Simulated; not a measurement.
A plane-wave DFT run (scalar-relativistic PAW potentials unless the input names others): input and command.

```yaml
crystal:
  lattice:
    - [4.1091155355, 0.0, 0.0]
    - [0.0, 4.1091155355, 0.0]
    - [0.0, 0.0, 6.6291225523]
  atoms:
    - { symbol: Rb, position: [0.0, 0.0, 0.1408436637] }
    - { symbol: Ta, position: [0.5, 0.5, 0.9025509858] }
    - { symbol: Ta, position: [0.5, 0.0, 0.6207313891] }
    - { symbol: Ta, position: [0.0, 0.5, 0.6207313891] }
    - { symbol: P, position: [0.5, 0.5, 0.3571425722] }
basis:
  ecutwfc: 420
  ecutrho_ratio: 4
kpoints:
  mp_grid: { grid: [10, 10, 6] }
hamiltonian:
  xc: pbe
scf:
  occupations: { method: gaussian, width: 0.1 }
  n_extra_bands: 16
output:
  forces: true
  eigenvalues: true
  stress: true
relax:
  adjacent_minimum: "off"
  f_tol: 0.01
  max_steps: 80
  cell: { stress_tol: 0.05 }
```

```bash
dft run input.yaml --threads 1 --pin off --max-ram 2560MiB --backend cpu --events-out ev --progress --plain --runs-dir out
```

Abridged log:
```
Basis set: ecut = 420 eV, 2183 PW (Γ), exchange–correlation on 60×60×90 points (8 copies of the dense FFT grid, shifted against one another)
Bands: 43, of which v1, the nominal top of the filled ones, is band 27 counted from 1 (26 counted from 0)
Symmetry: 8 space group operations
k-points: 84 of 600 (time reversal used)
SCF iter   1: F=—  HF=-33817.386695 eV  |F-HF|=—  |Δ(HF+E_count)|=         —  Δρ=7.35e-3  dr2=9.53e-2  ethr=1.77e-3  ⟨swp⟩=6.8  Hψ=17990  notcnv=0  defer=161
SCF iter   2: F=—  HF=-33817.378643 eV  |F-HF|=—  |Δ(HF+E_count)|=   8.05e-3  Δρ=4.68e-3  dr2=4.48e-2  ethr=1.80e-4  ⟨swp⟩=1.1  Hψ=4289  notcnv=0  defer=210
SCF iter   3: F=—  HF=-33817.371623 eV  |F-HF|=—  |Δ(HF+E_count)|=   7.02e-3  Δρ=6.93e-4  dr2=5.77e-4  ethr=8.46e-5  ⟨swp⟩=2.0  Hψ=3505  notcnv=0  defer=210
SCF iter   4: F=—  HF=-33817.371650 eV  |F-HF|=—  |Δ(HF+E_count)|=   2.65e-5  Δρ=2.35e-4  dr2=1.05e-4  ethr=1.09e-6  ⟨swp⟩=2.2  Hψ=3840  notcnv=0  defer=210
SCF iter   5: F=—  HF=-33817.371648 eV  |F-HF|=—  |Δ(HF+E_count)|=   2.12e-6  Δρ=5.02e-5  dr2=5.29e-6  ethr=1.99e-7  ⟨swp⟩=2.0  Hψ=3769  notcnv=0  defer=210
SCF iter   6: F=—  HF=-33817.371649 eV  |F-HF|=—  |Δ(HF+E_count)|=   1.58e-6  Δρ=1.34e-5  dr2=5.00e-7  ethr=9.97e-9  ⟨swp⟩=2.0  Hψ=3720  notcnv=0  defer=210
SCF iter   7: F=-33817.371649 eV  HF=-33817.371649 eV  |F-HF|=5.47e-8  |Δ(HF+E_count)|=   2.58e-8  Δρ=3.95e-6  dr2=7.22e-8  ethr=1.89e-10  ⟨swp⟩=12.1  Hψ=18871  notcnv=0
SCF 1 converged in 7 iterations: F = -33817.371649 eV  dr2 = 7.22e-8
relax step   1: F+E_penalty+E_count = -33817.37164923 eV  Δ(F+E_penalty+E_count) = +0.000e0 eV  max|allowed force component| = 4.026e-2 eV/Å  Δτ_max = 0.0000 Å  P = +0.188 GPa  Ω = 111.932 Å³  (7 SCF iters, dr2 threshold 1.00e-7 eV, accepted)
Crystal: 5 atoms, lattice volume = 112.343 Å³
Initial density: handed on by an earlier stage of this run
Initial wavefunctions: those handed on with the density
SCF iter   1: F=—  HF=-33817.371822 eV  |F-HF|=—  |Δ(HF+E_count)|=         —  Δρ=3.69e-4  dr2=7.34e-4  ethr=1.36e-6  ⟨swp⟩=2.3  Hψ=14460  notcnv=0
   ...
SCF iter   1: F=—  HF=-33817.371895 eV  |F-HF|=—  |Δ(HF+E_count)|=         —  Δρ=6.77e-5  dr2=1.09e-7  ethr=8.94e-7  ⟨swp⟩=3.2  Hψ=26671  notcnv=0
SCF iter   2: F=—  HF=-33817.371921 eV  |F-HF|=—  |Δ(HF+E_count)|=   2.64e-5  Δρ=3.43e-5  dr2=2.78e-8  ethr=2.05e-10  ⟨swp⟩=3.4  Hψ=6753  notcnv=0
SCF iter   3: F=—  HF=-33817.371932 eV  |F-HF|=—  |Δ(HF+E_count)|=   1.02e-5  Δρ=7.43e-7  dr2=1.22e-10  ethr=5.25e-11  ⟨swp⟩=2.0  Hψ=4446  notcnv=0
SCF iter   4: F=-33817.371932 eV  HF=-33817.371932 eV  |F-HF|=7.28e-12  |Δ(HF+E_count)|=   3.46e-9  Δρ=1.79e-7  dr2=3.00e-11  ethr=1.00e-12  ⟨swp⟩=1.5  Hψ=3745  notcnv=0
SCF iter   5: F=-33817.371932 eV  HF=-33817.371932 eV  |F-HF|=1.46e-11  |Δ(HF+E_count)|=  7.28e-12  Δρ=4.61e-8  dr2=4.66e-12  ethr=1.00e-12  ⟨swp⟩=1.1  Hψ=3620  notcnv=0
SCF iter   6: F=-33817.371932 eV  HF=-33817.371932 eV  |F-HF|=7.28e-12  |Δ(HF+E_count)|=  7.28e-12  Δρ=1.32e-8  dr2=2.26e-13  ethr=1.00e-12  ⟨swp⟩=1.1  Hψ=3622  notcnv=0
SCF iter   7: F=-33817.371932 eV  HF=-33817.371932 eV  |F-HF|=1.46e-11  |Δ(HF+E_count)|=    0.00e0  Δρ=3.56e-9  dr2=1.76e-14  ethr=1.00e-12  ⟨swp⟩=1.1  Hψ=3624  notcnv=0
SCF iter   8: F=-33817.371932 eV  HF=-33817.371932 eV  |F-HF|=0.00e0  |Δ(HF+E_count)|=    0.00e0  Δρ=8.20e-10  dr2=1.29e-15  ethr=1.00e-12  ⟨swp⟩=3.7  Hψ=11857  notcnv=0
SCF 4 converged in 8 iterations: F = -33817.371932 eV  dr2 = 1.29e-15
SCF converged after 8 iterations
Free energy (F): -33817.371932 eV
Harris-Foulkes:  -33817.371932 eV  (|F-HF|=0.00e0)
Internal energy: -33817.356072 eV  (E = F + TS)
E sigma→0 (E₀):  -33817.364002 eV
Entropy (-TS):   -0.015860 eV (-3.172 meV/atom)
Fermi energy:    12.257896 eV
--- Forces (eV/Å), atoms counted from 1 ---
  atom   1  Rb     0.00000000     0.00000000     0.00051166
  atom   2  Ta     0.00000000     0.00000000    -0.00652249
  atom   3  Ta     0.00000000     0.00000000    -0.00123749
  atom   4  Ta     0.00000000     0.00000000    -0.00123749
  atom   5  P      0.00000000     0.00000000     0.00848589
--- Stress (GPa, compression-positive) ---
       -0.011256       0.000000       0.000000
        0.000000      -0.011256       0.000000
        0.000000       0.000000       0.022490
  P = ⅓ Tr σ =  0.0000 GPa ( 0.000 kbar)
--- Relaxed structure (3 steps of the walk, 3 accepted, 1 SCFs on fresh bases) ---
  F+E_penalty+E_count = -33817.37193159 eV   max|allowed force component| = 8.486e-3 eV/Å   (the final SCF, on the basis selected at the relaxed cell)
  cell:  # Å, volume = 112.1819 Å³
    - [4.11018131, 0.0, 0.0]
    - [0.0, 4.11018131, 0.0]
    - [0.0, 0.0, 6.64049963]
  atoms:
    - { symbol: Rb, position: [0.0, 0.0, 0.14149696] }
    - { symbol: Ta, position: [0.5, 0.5, 0.90211105] }
    - { symbol: Ta, position: [0.5, 0.0, 0.62079470] }
    - { symbol: Ta, position: [0.0, 0.5, 0.62079470] }
    - { symbol: P, position: [0.5, 0.5, 0.35680257] }
```

Apart from outputs, the input differs from a reference run on usual settings in basis.ecutrho_ratio: not typed → 4; scf.n_extra_bands: not typed → 16. The reference, at the same start, ended its own course with a relaxed volume of 22.44 Å³/atom, pressure 0.00 GPa, largest force 0.008 eV/Å, no gap on the mesh. This run converged in 27 SCF iterations over all its steps (reference: 28) with an energy at zero smearing within 0.01 meV/atom of the reference's, a relaxed volume of 22.44 Å³/atom, pressure 0.00 GPa, largest force 0.008 eV/Å, no gap on the mesh.

The run took 110 s on 1 thread of Intel(R) Xeon(R) Platinum 8488C (Sapphire Rapids), on a shared host, peak memory 0.64 GiB.